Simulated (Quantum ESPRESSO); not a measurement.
CuO under changes of volume

One of the cells (12.473 Å³/atom); the others are scaled copies at fixed shape and fractional positions:

```xyz
4
Lattice="3.4221 0.0000 0.0000 0.0000 3.4221 0.0000 0.0000 0.0000 4.2605" Properties=species:S:1:pos:R:3 pbc="T T T"
Cu    0.0000    1.7110    0.0000
Cu    1.7110    0.0000    2.1302
O     0.0000    0.0000    1.0651
O     0.0000    0.0000    3.1953
```

Measurements of this composition are mostly on another form, of space group No. 15.

```yaml
Program: Quantum ESPRESSO 7.5
Functional: LDA
Potentials_or_basis: GBRV 1.5 LDA
Cutoff: 762 eV
Density_cutoff: 6095 eV
k_mesh: 7 × 7 × 5
Occupations: fermi-dirac, width 0.05 eV
Spin: no spin polarisation
```

```csv
volume (Å³/atom),energy over the lowest point (meV/atom),pressure (GPa)
11.725,0.00,-6.6
11.974,11.65,-9.1
12.224,?,?
12.473,46.20,-13.6
12.722,68.22,-15.3
12.972,92.93,-17.0
13.221,119.98,-18.4
```

**Question.** What does the run at 12.224 Å³/atom give?

**Answer.** Energy over the lowest point 27.20 meV/atom; pressure -11.5 GPa.

Worked out: A Birch-Murnaghan fit of order 3 (a polynomial in V^(-2/3)) to the other rows has no minimum within the range. It gives 27.25 meV/atom at 12.224 Å³/atom, against the run's 27.20, and -dE/dV = -11.1 GPa, against -11.5.

Energies are extrapolated to zero smearing.

Caveats: the run has no spin polarisation.

Timing: 7 timed runs behind this (LDA single point; inputs of 4 atoms) needed 47 to 61 s of wall time each (median 55 s), on one thread of Arm Neoverse V2. Launch command: `OMP_NUM_THREADS=1 pw.x -in pw.in > pw.out`. The hosts were shared with other jobs, which can slow a run.
